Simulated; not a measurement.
## Structure optimisation: chromium, omega (AlB2-type)

Method: DFT, PBEsol, plane waves (420 eV) with PAW, scalar-relativistic. (PAW data from PBE, frozen cores regenerated.)

k-point mesh 9×9×13, Fermi-Dirac smearing 0.05 eV, starting moments 1.50 ×3 μB. Cell and atoms relax.

Starting structure:

```yaml
crystal:
  lattice:
    - [4.0770582338, 0.0, 0.0]
    - [-2.0385291169, 3.5308360031, 0.0]
    - [0.0, 0.0, 2.4992366973]
  atoms:
    - { symbol: Cr, position: [0.0, 0.0, 0.0], spin: 1.5 }
    - { symbol: Cr, position: [0.3333333333, 0.6666666667, 0.5], spin: 1.5 }
    - { symbol: Cr, position: [0.6666666667, 0.3333333333, 0.5], spin: 1.5 }
hamiltonian:
  xc: pbesol
  pseudopotentials:
    kind: paw
    paw:
      Cr: "pseudopotentials/Cr.paw"
basis:
  ecutwfc: 420
  fft_grid_basis: typed
kpoints:
  mp_grid: { grid: [9, 9, 13], shift: [0, 0, 0] }
magnetization:
  spin_polarized: true
scf:
  occupations: { method: fermi_dirac, width: 0.05 }
relax:
  max_steps: 60
  f_tol: 0.01
  cell: {}
output:
  write_density: true
  write_potential: true
  elf: true
  volumetric_format: npy
```

Question: What cell does the relaxation end in?

Answer: P6/mmm with a = 4.186 Å, c = 2.255 Å (c/a = 0.539); 11.41 Å³ per atom against 11.99 at the start (-4.9 %).

Question: How much energy does the relaxation gain?

Answer: 141.7 meV per atom.

Question: Which magnetic state does it end in?

Answer: non-magnetic.

The PBEsol relaxation behind this (3 atoms in its input) took 42 s (wall time) on 2 threads of Intel Xeon 6975P-C (Granite Rapids). The command was `dft run input.yaml --threads 2 --pin off --max-ram 5120MiB --backend cpu --events-out ev --progress --plain --runs-dir out`. The host was shared, and the program was a development build.
